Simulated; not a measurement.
# LaRuO3, perovskite type: from the start to rest, part 2 of 2

The start is LaRuO3, perovskite type, a borrowed structure type, volume estimated. Where does it settle when we relax cell and atoms at 5 GPa, and what is it like there?

DFT, r2SCAN, collinear spin, plane waves, PAW. Relaxing cell and atoms at 5 GPa. The steps go on from the part before.

### Step 3. More of the same log

Output, continued:

```text
SCF iter   8: F=-13864.464710 eV  HF=-13864.464710 eV  |F-HF|=3.71e-7  |Δ(HF+E_count)|=   1.87e-6  Δρ=2.37e-5 (↑2.25e-5 ↓2.37e-5)  dr2=5.19e-7  dr2_τ=2.67e-8  dr2_m=6.52e-9  M=0.945 μB ∫|m|=0.998 μB  β_m=1.20  ethr=5.23e-9  ⟨swp⟩=2.2  Hψ=1880  notcnv=0  κ⁻¹=8.8e-6(r=7)
SCF iter   9: F=-13864.464711 eV  HF=-13864.464710 eV  |F-HF|=8.57e-8  |Δ(HF+E_count)|=   4.02e-7  Δρ=1.14e-5 (↑1.13e-5 ↓1.14e-5)  dr2=1.23e-7  dr2_τ=5.39e-9  dr2_m=2.63e-10  M=0.945 μB ∫|m|=0.999 μB  ethr=1.11e-9  ⟨swp⟩=8.3  Hψ=7797  notcnv=0
SCF 3 converged in 9 iterations: F = -13864.464711 eV  dr2 = 1.23e-7
relax step   3: F+E_penalty+E_count = -13864.46471056 eV  Δ(F+E_penalty+E_count) = +3.918e-2 eV  max|allowed force component| = 1.160e-29 eV/Å  Δτ_max = 0.0000 Å  P = +6.931 GPa  Ω = 60.160 Å³  energy of the carried Pulay correction = +6.529e-3 eV  (9 SCF iters, dr2 threshold 5.00e-7 eV, accepted)
Crystal: 5 atoms, lattice volume = 60.682 Å³
iter 1 solved again at ethr=1.73e-6 eV; its pass at ethr=3.10e-3 eV (dr2=7.77e-4 eV) is discarded
SCF iter   1: F=-13864.483065 eV  HF=-13864.479560 eV  |F-HF|=3.50e-3  |Δ(HF+E_count)|=         —  Δρ=1.02e-3 (↑1.02e-3 ↓6.17e-4)  dr2=6.88e-4  dr2_τ=8.44e-4  dr2_m=2.70e-4  M=0.944 μB ∫|m|=0.996 μB  β_m=1.20  ethr=1.73e-6  ⟨swp⟩=2.0  Hψ=6987  notcnv=0
preconditioner: auto → Kerker (q_TF=auto, 2.596 Å⁻¹)  [metal: Δε(μ)=0.011 eV  Ē_g=12.354 eV  σ=0.052 eV  W_gap=0.05  n_scr=18 (ndim 8)  ℏωp=28.2 eV  f_vac=0.000  D(μ)=2.38/eV (n_scr^D=18)]
spin=Collinear: Kerker preconditioning applied to the charge; magnetization (m = ρ↑ − ρ↓) channel mixes plain (no charge-response kernel on spin).
SCF iter   2: F=-13864.483527 eV  HF=-13864.483694 eV  |F-HF|=1.66e-4  |Δ(HF+E_count)|=   4.13e-3  Δρ=4.32e-4 (↑4.32e-4 ↓2.79e-4)  dr2=2.89e-4  dr2_τ=6.21e-6  dr2_m=6.99e-6  M=0.950 μB ∫|m|=1.003 μB  β_m=1.20  ethr=1.53e-6  ⟨swp⟩=2.0  Hψ=2457  notcnv=0  κ⁻¹=1.0e0(r=1)
SCF iter   3: F=-13864.483653 eV  HF=-13864.483679 eV  |F-HF|=2.59e-5  |Δ(HF+E_count)|=   1.44e-5  Δρ=2.00e-4 (↑1.86e-4 ↓2.00e-4)  dr2=8.40e-5  dr2_τ=2.32e-6  dr2_m=8.52e-7  M=0.951 μB ∫|m|=1.006 μB  β_m=1.20  ethr=6.43e-7  ⟨swp⟩=1.6  Hψ=1548  notcnv=0  κ⁻¹=8.0e-2(r=2)
SCF iter   4: F=-13864.483681 eV  HF=-13864.483684 eV  |F-HF|=3.48e-6  |Δ(HF+E_count)|=   4.89e-6  Δρ=1.16e-4 (↑1.16e-4 ↓1.15e-4)  dr2=2.81e-5  dr2_τ=5.66e-7  dr2_m=3.18e-8  M=0.952 μB ∫|m|=1.007 μB  β_m=1.20  ethr=1.87e-7  ⟨swp⟩=1.5  Hψ=1488  notcnv=0  κ⁻¹=5.0e-3(r=3)
SCF iter   5: F=-13864.483688 eV  HF=-13864.483689 eV  |F-HF|=8.60e-7  |Δ(HF+E_count)|=   5.28e-6  Δρ=5.75e-5 (↑5.16e-5 ↓5.75e-5)  dr2=6.01e-6  dr2_τ=9.29e-8  dr2_m=9.09e-8  M=0.952 μB ∫|m|=1.007 μB  β_m=1.20  ethr=6.25e-8  ⟨swp⟩=1.8  Hψ=2075  notcnv=0  κ⁻¹=2.2e-3(r=4)
SCF iter   6: F=-13864.483690 eV  HF=-13864.483690 eV  |F-HF|=1.98e-7  |Δ(HF+E_count)|=   4.50e-7  Δρ=2.22e-5 (↑2.10e-5 ↓2.22e-5)  dr2=5.40e-7  dr2_τ=2.19e-8  dr2_m=5.02e-9  M=0.953 μB ∫|m|=1.008 μB  β_m=1.20  ethr=1.34e-8  ⟨swp⟩=2.4  Hψ=2148  notcnv=0  κ⁻¹=2.7e-4(r=5)
SCF iter   7: F=-13864.483690 eV  HF=-13864.483690 eV  |F-HF|=1.46e-7  |Δ(HF+E_count)|=   9.88e-8  Δρ=1.43e-5 (↑1.43e-5 ↓1.41e-5)  dr2=1.94e-7  dr2_τ=1.06e-8  dr2_m=1.09e-9  M=0.953 μB ∫|m|=1.008 μB  ethr=1.11e-9  ⟨swp⟩=8.2  Hψ=8008  notcnv=0
SCF 4 converged in 7 iterations: F = -13864.483690 eV  dr2 = 1.94e-7
relax step   4: F+E_penalty+E_count = -13864.48368997 eV  Δ(F+E_penalty+E_count) = -1.898e-2 eV  max|allowed force component| = 6.258e-30 eV/Å  Δτ_max = 0.0000 Å  P = +4.927 GPa  Ω = 60.682 Å³  energy of the carried Pulay correction = +6.219e-3 eV  (7 SCF iters, dr2 threshold 5.00e-7 eV, accepted)
Crystal: 5 atoms, lattice volume = 60.663 Å³
iter 1 solved again at ethr=2.32e-9 eV; its pass at ethr=3.10e-3 eV (dr2=1.05e-6 eV) is discarded
SCF iter   1: F=-13864.483110 eV  HF=-13864.483105 eV  |F-HF|=5.03e-6  |Δ(HF+E_count)|=         —  Δρ=4.23e-5 (↑4.23e-5 ↓2.58e-5)  dr2=9.50e-7  dr2_τ=1.12e-6  dr2_m=3.71e-7  M=0.953 μB ∫|m|=1.008 μB  β_m=1.20  ethr=2.32e-9  ⟨swp⟩=2.0  Hψ=6641  notcnv=0
preconditioner: auto → Kerker (q_TF=auto, 2.596 Å⁻¹)  [metal: Δε(μ)=0.012 eV  Ē_g=12.355 eV  σ=0.052 eV  W_gap=0.06  n_scr=18 (ndim 8)  ℏωp=28.2 eV  f_vac=0.000  D(μ)=2.34/eV (n_scr^D=18)]
spin=Collinear: Kerker preconditioning applied to the charge; magnetization (m = ρ↑ − ρ↓) channel mixes plain (no charge-response kernel on spin).
SCF iter   2: F=-13864.483111 eV  HF=-13864.483111 eV  |F-HF|=2.14e-8  |Δ(HF+E_count)|=   5.68e-6  Δρ=2.05e-5 (↑2.05e-5 ↓1.55e-5)  dr2=3.99e-7  dr2_τ=1.98e-8  dr2_m=9.10e-9  M=0.953 μB ∫|m|=1.008 μB  β_m=1.20  ethr=2.11e-9  ⟨swp⟩=2.0  Hψ=2297  notcnv=0  κ⁻¹=1.0e0(r=1)
SCF iter   3: F=-13864.483111 eV  HF=-13864.483111 eV  |F-HF|=7.20e-8  |Δ(HF+E_count)|=   7.00e-8  Δρ=1.16e-5 (↑1.11e-5 ↓1.16e-5)  dr2=1.11e-7  dr2_τ=8.65e-9  dr2_m=1.20e-9  M=0.953 μB ∫|m|=1.008 μB  β_m=1.20  ethr=8.87e-10  ⟨swp⟩=1.8  Hψ=1648  notcnv=0  κ⁻¹=7.9e-2(r=2)
SCF iter   4: F=-13864.483111 eV  HF=-13864.483111 eV  |F-HF|=3.31e-8  |Δ(HF+E_count)|=   7.17e-8  Δρ=6.21e-6 (↑6.21e-6 ↓6.18e-6)  dr2=2.68e-8  dr2_τ=2.14e-9  dr2_m=3.98e-11  M=0.953 μB ∫|m|=1.008 μB  β_m=1.20  ethr=2.47e-10  ⟨swp⟩=2.4  Hψ=2185  notcnv=0  κ⁻¹=6.0e-3(r=3)
SCF iter   5: F=-13864.483111 eV  HF=-13864.483111 eV  |F-HF|=5.45e-9  |Δ(HF+E_count)|=   3.24e-8  Δρ=2.61e-6 (↑2.45e-6 ↓2.61e-6)  dr2=4.64e-9  dr2_τ=2.94e-10  dr2_m=1.06e-10  M=0.953 μB ∫|m|=1.008 μB  ethr=2.92e-11  ⟨swp⟩=6.3  Hψ=6043  notcnv=0
SCF 5 converged in 5 iterations: F = -13864.483111 eV  dr2 = 4.64e-9
relax step   5: F+E_penalty+E_count = -13864.48311122 eV  Δ(F+E_penalty+E_count) = +5.788e-4 eV  max|allowed force component| = 1.657e-29 eV/Å  Δτ_max = 0.0000 Å  P = +4.999 GPa  Ω = 60.663 Å³  energy of the carried Pulay correction = +6.231e-3 eV  (5 SCF iters, dr2 threshold 1.32e-8 eV, accepted)
Basis set: ecut = 500 eV, 1551 PW (Γ), exchange–correlation on 120×120×120 points (64 copies of the dense FFT grid, shifted against one another)
Initial wavefunctions: pseudopotential atomic-orbital guess (no wavefunctions were taken with the density)
iter 1 solved again at ethr=8.60e-8 eV; its pass at ethr=3.10e-3 eV (dr2=3.87e-5 eV) is discarded
SCF iter   1: F=-13864.475500 eV  HF=-13864.475443 eV  |F-HF|=5.69e-5  |Δ(HF+E_count)|=         —  Δρ=3.02e-4 (↑3.02e-4 ↓2.98e-4)  dr2=2.05e-5  dr2_τ=3.09e-5  dr2_m=2.67e-7  M=0.953 μB ∫|m|=1.006 μB  β_m=1.20  ethr=8.60e-8  ⟨swp⟩=3.1  Hψ=9390  notcnv=0
spin=Collinear: Kerker preconditioning applied to the charge; magnetization (m = ρ↑ − ρ↓) channel mixes plain (no charge-response kernel on spin).
SCF iter   2: F=-13864.475501 eV  HF=-13864.475478 eV  |F-HF|=2.34e-5  |Δ(HF+E_count)|=   3.48e-5  Δρ=2.14e-4 (↑2.14e-4 ↓2.14e-4)  dr2=1.07e-5  dr2_τ=3.57e-6  dr2_m=5.52e-9  M=0.952 μB ∫|m|=1.006 μB  β_m=1.20  ethr=4.56e-8  ⟨swp⟩=2.0  Hψ=2355  notcnv=0  κ⁻¹=1.0e0(r=1)
SCF iter   3: F=-13864.475500 eV  HF=-13864.475494 eV  |F-HF|=5.60e-6  |Δ(HF+E_count)|=   1.65e-5  Δρ=1.04e-4 (↑1.04e-4 ↓1.03e-4)  dr2=2.52e-6  dr2_τ=8.53e-7  dr2_m=5.28e-9  M=0.952 μB ∫|m|=1.006 μB  β_m=1.20  ethr=2.39e-8  ⟨swp⟩=1.0  Hψ=1560  notcnv=0  κ⁻¹=1.4e-1(r=2)
SCF iter   4: F=-13864.475502 eV  HF=-13864.475502 eV  |F-HF|=7.73e-9  |Δ(HF+E_count)|=   7.86e-6  Δρ=5.74e-6 (↑5.74e-6 ↓5.57e-6)  dr2=4.04e-8  dr2_τ=1.89e-9  dr2_m=7.67e-10  M=0.952 μB ∫|m|=1.006 μB  β_m=1.20  ethr=5.60e-9  ⟨swp⟩=2.0  Hψ=2000  notcnv=0  κ⁻¹=2.5e-3(r=3)
SCF iter   5: F=-13864.475502 eV  HF=-13864.475502 eV  |F-HF|=2.96e-10  |Δ(HF+E_count)|=   1.17e-8  Δρ=2.66e-6 (↑2.42e-6 ↓2.66e-6)  dr2=8.44e-9  dr2_τ=3.58e-10  dr2_m=1.15e-10  M=0.952 μB ∫|m|=1.006 μB  β_m=1.20  ethr=8.97e-11  ⟨swp⟩=2.3  Hψ=2182  notcnv=0  κ⁻¹=5.0e-4(r=4)
SCF iter   6: F=-13864.475502 eV  HF=-13864.475502 eV  |F-HF|=1.63e-9  |Δ(HF+E_count)|=   3.52e-9  Δρ=1.08e-6 (↑1.01e-6 ↓1.08e-6)  dr2=7.78e-10  dr2_τ=6.77e-11  dr2_m=1.52e-11  M=0.952 μB ∫|m|=1.006 μB  β_m=1.20  ethr=1.88e-11  ⟨swp⟩=2.3  Hψ=2201  notcnv=0  κ⁻¹=2.2e-5(r=5)
SCF iter   7: F=-13864.475502 eV  HF=-13864.475502 eV  |F-HF|=7.02e-10  |Δ(HF+E_count)|=   1.06e-9  Δρ=6.94e-7 (↑6.69e-7 ↓6.94e-7)  dr2=3.71e-10  dr2_τ=2.53e-11  dr2_m=1.61e-12  M=0.952 μB ∫|m|=1.006 μB  β_m=1.20  ethr=1.73e-12  ⟨swp⟩=2.4  Hψ=2110  notcnv=0  κ⁻¹=4.0e-6(r=6)
SCF iter   8: F=-13864.475502 eV  HF=-13864.475502 eV  |F-HF|=3.27e-11  |Δ(HF+E_count)|=  7.60e-10  Δρ=2.08e-7 (↑2.08e-7 ↓1.81e-7)  dr2=5.09e-11  dr2_τ=1.42e-12  dr2_m=1.52e-12  M=0.952 μB ∫|m|=1.006 μB  β_m=1.20  ethr=1.00e-12  ⟨swp⟩=2.0  Hψ=2119  notcnv=0  κ⁻¹=4.8e-7(r=7)
SCF iter   9: F=-13864.475502 eV  HF=-13864.475502 eV  |F-HF|=7.28e-12  |Δ(HF+E_count)|=  2.73e-11  Δρ=9.84e-8 (↑9.84e-8 ↓9.18e-8)  dr2=1.38e-11  dr2_τ=3.64e-13  dr2_m=1.62e-13  M=0.952 μB ∫|m|=1.006 μB  ethr=1.00e-12  ⟨swp⟩=5.0  Hψ=4830  notcnv=0
SCF 6 converged in 9 iterations: F = -13864.475502 eV  dr2 = 1.38e-11
relax step   6: F+E_penalty+E_count = -13864.47550205 eV  Δ(F+E_penalty+E_count) = +7.609e-3 eV  max|allowed force component| = 1.515e-29 eV/Å  Δτ_max = 0.0000 Å  P = +5.034 GPa  Ω = 60.663 Å³  stress off target by 3.41e-2 GPa  SCF on the basis re-selected at this cell (its energy is not comparable with the rows above)  (9 SCF iters)
basis re-selected at this cell: Δ(F+E_penalty+E_count) = +7.609e-3 eV, ΔP = +0.035 GPa vs the last step (what re-selecting the basis moved, of the pressure what is left beyond the Pulay correction that the steps carried, after the strain that the cell walked since its last selection, with what the two solves' SCF thresholds leave and, on support functions, any second-order correction that the steps lacked; it is no measure of the basis error at this ecutwfc). The dense FFT grid was sized anew with the basis: this SCF ran on 30×30×30 points, the steps before it on 32×32×32, so part of this shift can come from that change (see relax.cell in the input reference). This SCF's stress stands 3.41e-2 GPa from its target on what of the cell is left free (relax.cell.stress_tol is 5.00e-2 GPa) and its largest allowed force component is 1.51e-29 eV/Å (relax.f_tol is 3.00e-2 eV/Å): within both
SCF converged after 9 iterations
Stability not checked: this state was not tested for a lower state beside it, because the mixer in use, unlike msr1, does not test its closes by its own steps (another_mixer; see scf.mixing.algorithm and scf.lower_state_search)
Magnetization: 0.9524 μB (22.9762 up, 22.0238 down)
Absolute magnetization: 1.0082 μB (∫|ρ↑−ρ↓|, with the PAW one-centre terms)
Spin contamination: 0.0073 ħ² per cell (⟨S²⟩ above its minimum at these occupations)
Per-site moments (μB) at R_I (Å): [(0.563618119887768, 0.8104057448200307), (0.06690328037807716, 0.8104057448200307), (0.0669032803780774, 0.8104057448200307), (0.06690328037807723, 0.8104057448200307), (-0.005473477828143793, 1.146086795349557)]
Free energy (F): -13864.475502 eV
Harris-Foulkes:  -13864.475502 eV  (|F-HF|=7.28e-12)
Internal energy: -13864.455472 eV  (E = F + TS)
E sigma→0 (E₀):  -13864.465487 eV
Entropy (-TS):   -0.020030 eV (-4.006 meV/atom)
Fermi energy:    15.988573 eV
--- Per-component energies (eV) ---
  E_band       = -119.182582
  E_kinetic    = 1237.050657
  E_local      = -3074.433154  (includes V_loc(G=0)·N_el)
  E_nonlocal   = 585.219778
  E_hartree    = 1117.430824
  E_xc         = -537.052599
  E_vxc        = -742.816729  (∫ρ·V_xc dr)
  E_paw        = -9399.089366  (= ΣΔE_a)
  E_vpaw       = -404.995529  (= ΣTr[D̂ρ^β])
  E_aug_tail   = 0.003131  (compensation charges beyond the density's cutoff)
  E_vtau       = 45.927600  (kinetic-family band-sum trace: ∫τ·v_τ [+ j·A + Jᵃ·Aᵃ] dr)
  E_ewald      = -3793.246479
  E_core_change = -0.338266  (= ΣΔE_core)
  E_smearing   = -0.020030  (= −TS)
  E_closure    = 0.000000  (closes the sum)
  Σ components = -13864.475502   (vs F -13864.475502, Δ=0.00e0)
--- Forces (eV/Å), atoms counted from 1 ---
  atom   1  Ru    -0.00000000    -0.00000000     0.00000000
  atom   2  O     -0.00000000    -0.00000000    -0.00000000
  atom   3  O      0.00000000     0.00000000     0.00000000
  atom   4  O     -0.00000000     0.00000000     0.00000000
  atom   5  La     0.00000000    -0.00000000    -0.00000000
  max |Σ_I F_I| component: 2.37e-30 eV/Å
--- Stress (GPa, compression-positive) ---
        5.034127       0.000000      -0.000000
        0.000000       5.034127       0.000000
       -0.000000       0.000000       5.034127
  P = ⅓ Tr σ = 5.0341 GPa (50.341 kbar)
--- Band table (eV; the first three rows and the last of 40) ---
  k-point 0 ↑: bands = ["-60.1956", "-29.5191", "-29.5191", "-29.5191", "-18.6413", "-5.7485", "-4.9780", "-4.9780", "-1.7502", "-1.7502", "-1.7502", "9.8849", "9.8849", "9.8849", "11.1328", "11.1328", "11.1328", "12.2468", "12.2468", "12.2468", "12.6012", "12.6012", "12.6012", "16.2596", "16.2596", "16.7484", "16.7484", "17.8403", "18.0132", "18.0132", "18.0132", "18.1682", "18.1682", "18.1682", "20.0268"]
  k-point 1 ↑: bands = ["-60.1955", "-29.5259", "-29.5187", "-29.5187", "-18.6262", "-5.8012", "-4.9684", "-4.9427", "-1.7290", "-1.7290", "-1.5746", "9.2776", "9.7929", "9.7929", "10.5601", "10.5601", "10.8607", "11.4059", "11.9799", "11.9799", "12.6289", "13.5645", "13.5645", "16.2922", "16.9674", "17.1520", "17.5003", "17.8616", "17.9965", "17.9965", "18.1150", "18.1274", "18.1274", "18.2331", "19.9087"]
  k-point 2 ↑: bands = ["-60.1954", "-29.5394", "-29.5180", "-29.5180", "-18.5956", "-6.0085", "-4.9491", "-4.7060", "-1.6861", "-1.6861", "-1.2636", "8.0208", "9.6013", "9.6013", "9.8851", "9.8851", "10.4022", "10.5427", "11.8073", "11.8073", "12.6854", "14.7293", "14.7293", "16.3074", "17.4432", "17.7272", "17.9131", "17.9657", "17.9657", "18.0893", "18.0893", "18.6051", "18.7004", "18.8627", "19.6654"]
  k-point 19 ↓: bands = ["-59.5454", "-28.8366", "-28.8366", "-28.8366", "-18.4948", "-4.4276", "-4.4276", "-4.4276", "-2.2206", "-2.2206", "-2.2206", "7.4731", "7.4731", "7.5348", "8.9892", "8.9892", "8.9892", "12.6323", "12.6323", "12.6323", "16.8528", "16.8528", "16.8528", "17.8462", "17.8462", "17.8462", "17.9233", "18.1285", "18.1285", "18.1285", "18.6020", "18.6020", "18.6020", "21.2089", "21.2089"]
--- Relaxed structure (5 steps of the walk, 5 accepted, 1 SCFs on fresh bases) ---
  F+E_penalty+E_count = -13864.47550205 eV   max|allowed force component| = 1.515e-29 eV/Å   (the final SCF, on the basis selected at the relaxed cell)
  cell:  # Å, volume = 60.6632 Å³
    - [3.9292399748849975, 1.9881214321747402e-33, 3.861890773901489e-34]
    - [1.9881214321747402e-33, 3.9292399748849975, 0.0]
    - [1.2939841813851737e-34, 0.0, 3.9292399748849975]
  atoms:
    - { symbol: Ru, position: [-1.690468332201544e-33, 3.7017554719742632e-34, 1.233918490658124e-35] }
    - { symbol: O, position: [0.49999999999999994, -7.403510943948197e-34, 1.233918490658212e-35] }
    - { symbol: O, position: [1.8878952907068348e-33, 0.49999999999999994, 1.233918490658212e-35] }
    - { symbol: O, position: [7.773686491145907e-34, 4.318714717303272e-34, 0.49999999999999994] }
    - { symbol: La, position: [0.49999999999999994, 0.49999999999999994, 0.49999999999999994] }
--- Löwdin populations: 5 sites ---
  site symbol       q [e]    m [muB]
     0     Ru     14.8830     0.6949
     1      O      6.6712     0.0828
     2      O      6.6712     0.0828
     3      O      6.6712     0.0828
     4     La      9.9577     0.0035
  spilling = 0.003241 (of n_electrons = 45.000000)
--- Bader charges: 5 sites ---
  site symbol  charge [e]  shift [e]    m [muB]
     0     Ru      1.5899     0.0023     0.7296
     1      O     -1.2328     0.0008     0.0751
     2      O     -1.2328     0.0008     0.0751
     3      O     -1.2328     0.0008     0.0751
     4     La      2.1086     0.0000    -0.0026
  estimated error of the sums over rays = 4.3e-4 e
```

It took 41 s on 2 threads of Intel Xeon 6975P-C (Granite Rapids), shared host; peak memory 0.64 GiB.

The steps of the relaxation:

| step | energy from step 1 (eV/cell) | largest force component (eV/Å) | pressure (GPa) | volume (Å³) |
| --- | --- | --- | --- | --- |
| 1 | 0.0000 | 0.0000 | -21.75 | 72.11 |
| 2 | -0.7873 | 0.0000 | 0.04 | 62.07 |
| 3 | -0.7481 | 0.0000 | 6.93 | 60.16 |
| 4 | -0.7671 | 0.0000 | 4.93 | 60.68 |
| 5 | -0.7665 | 0.0000 | 5.00 | 60.66 |
| 6 | -0.7589 | 0.0000 | 5.03 | 60.66 |

Step 1 is the start. Step 6 repeats the geometry before on a plane-wave basis chosen anew for that cell, so the energy can jump there without any move; the table keeps such jumps.

| input's cell | before | after | change |
| --- | --- | --- | --- |
| a (Å) | 4.162 | 3.929 | -5.6 % |
| b (Å) | 4.162 | 3.929 | -5.6 % |
| c (Å) | 4.162 | 3.929 | -5.6 % |
| volume (Å³/atom) | 14.42 | 12.13 | -15.9 % |

At a target of 5 GPa the walk lowers the enthalpy E + PV, so the energy alone may rise.

### Step 4. Total and projected density of states

States per cell by energy window, from dos.tsv and pdos.tsv (tetrahedra; eV from the Fermi level):

```csv
from,to,total,up,down,La d,La f,O p,Ru d
-4.5,-4.0,2.48,1.03,1.45,0.09,0.03,2.18,0.10
-4.0,-3.5,1.03,0.41,0.61,0.03,0.02,0.95,0.01
-3.5,-3.0,0.09,0.03,0.07,0.00,0.00,0.06,0.03
-3.0,-2.5,0.13,0.13,0.00,0.00,0.00,0.02,0.10
-2.5,-2.0,0.39,0.32,0.07,0.01,0.01,0.08,0.29
-2.0,-1.5,0.61,0.37,0.24,0.02,0.01,0.13,0.44
-1.5,-1.0,1.02,0.68,0.33,0.04,0.02,0.25,0.69
-1.0,-0.5,1.54,1.11,0.42,0.08,0.03,0.39,1.01
-0.5,0.0,1.37,0.35,1.02,0.07,0.04,0.33,0.90
0.0,0.5,0.81,0.02,0.79,0.05,0.03,0.17,0.53
0.5,1.0,0.33,0.15,0.19,0.03,0.03,0.04,0.21
1.0,1.5,0.91,0.48,0.43,0.18,0.34,0.04,0.29
```

### Step 5. Who holds the electrons, and the spin

By element, from the tables in the log (a charge is positive for electrons lost): Löwdin charges also hold the electrons that the projection spills.

| element | atoms | Bader charge (e) | Bader volume (Å³) | Löwdin charge (e) | Bader moment, size (μB) |
| --- | --- | --- | --- | --- | --- |
| Ru | 1 | +1.59 | 10.2 | +1.12 | 0.73 |
| O | 3 | -1.23 | 10.8 | -0.67 | 0.08 |
| La | 1 | +2.11 | 18.2 | +1.04 | 0.00 |

The Löwdin projection spills 0.3 % of the electrons and depends on the orbitals chosen; where it disagrees with Bader's partition, neither is an observable.

The main site moments: Ru1 up.

### Step 6. Fields in real space

Maps in the plane spanned by a and c at height 0.000 along b (axes of the input's cell), one cell: a runs left to right (12 points from zero), c bottom to top (12 points), 90° apart. Near the nuclei they are pseudo-fields.

Valence density. Ten steps from '0' (0.05 e/Å³) to '9' (10.00 e/Å³), finer at the low end (step k begins (100^(k/10) - 1)/99 of the way up):
```
997457875479
775335553357
443212321234
653100100135
875200000257
985310001358
875200000257
653100100135
443212321234
775335553357
997457875479
997468986479
```

ELF. Ten even steps from '0' (0.02) to '9' (0.83):
```
585189798158
454159995145
111015751011
985100100158
799500000599
279710001797
799500000599
985100100158
111015751011
454159995145
585189798158
154197279145
```

Atoms within 0.2 Å of the plane, in fractions of a and c: Ru at (1.00, 0.00), O at (0.50, 0.00), O at (0.00, 0.50).

Along short contacts, where the density is least:

```csv
contact,length (Å),minimum at (fraction),density (e/Å³),ELF
La5–O2,2.778,0.53,0.189,0.09
```

### Step 7. What came out

This closing draws on all 2 parts.

| quantity | value |
| --- | --- |
| moves | 4 |
| largest move | 0.00 Å |
| space group (0.01 Å), before / after | Pm-3m / Pm-3m |
| cell | a = 3.929 Å, b = 3.929 Å, c = 3.929 Å, α = 90.00°, β = 90.00°, γ = 90.00° |
| volume | 12.13 Å³/atom (-15.9 %) |
| pressure at the end | 5.03 GPa |
| character | metal |
| density of states, mean within 0.25 eV of the Fermi level | 2.4 per eV per cell |
| Bader charges | Ru +1.59, O -1.23, La +2.11 e |
| net moment | 0.95 μB per cell |
| largest moment | 0.73 μB on Ru (Bader basin) |

In words: The volume shrank by 15.9 %, and the atoms end where they began within the cell. With 48 symmetry operations imposed, the end may be a saddle point towards distortions that break them. The cell is metallic; within 0.25 eV of the Fermi level the density of states averages 2.4 per eV per cell, mostly Ru d (66 %) and O p (23 %). The one magnetic atom, Ru, carries 0.73 μB, and a cell this small cannot hold opposed moments. La loses most charge (+2.11 e on average) and O gains most (-1.23 e).

Caveats: one start, so the state may not be the lowest.
